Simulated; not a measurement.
WC: relaxed-ion elastic tensor

Method: DFT PBE, scalar-relativistic, plane waves, PAW. Settings: 420 eV plane-wave cutoff, Γ-centred 24×24×20 mesh, Fermi-Dirac smearing of 0.15 eV. No spin polarisation.

Equilibrium structure at this level:
```
CELL_PARAMETERS angstrom
2.92289 0.00000 0.00000
-1.46144 2.53130 0.00000
0.00000 0.00000 2.84572
ATOMIC_POSITIONS crystal
W 0.33333 0.66667 0.00000
C 0.66667 0.33333 0.50000
```

The cell has the tungsten carbide type, in a space group that the Crystallography Open Database lists for this formula; it was reached from a generator's guess. In a metal, frequencies and elastic constants depend on the k mesh and the smearing, soft modes and shear constants most. Spin–orbit coupling is left out, which matters for heavy elements.

Question: Give the relaxed-ion elastic constants (GPa, Voigt order xx yy zz yz xz xy, on the Cartesian axes of the cell above).

Answer:
C11 = 699.6, C12 = 224.8, C13 = 170.5, C22 = 699.6, C23 = 170.5, C33 = 942.7, C44 = 297.8, C55 = 297.8, C66 = 237.4 GPa; the others vanish.

Question: Is the crystal stable against homogeneous strain?

Answer: Yes: the least eigenvalue of the tensor is 237.4 GPa.

Question: And the moduli of a polycrystal (Hill averages)?

Answer: B = 384 GPa, G = 281 GPa, E = 679 GPa, ν = 0.21.

Run time: the PBE elastic-constant run behind this (2 atoms in its input) took 21 min of wall time on one thread of Intel Xeon Platinum 8488C (Sapphire Rapids), with a peak memory of 1.4 GiB. Command: `dft run input.yaml --threads 1 --pin off --max-ram 2560MiB --backend cpu --events-out ev --progress --plain --runs-dir out`. The host was shared, so the time is rough. The program was a development build.
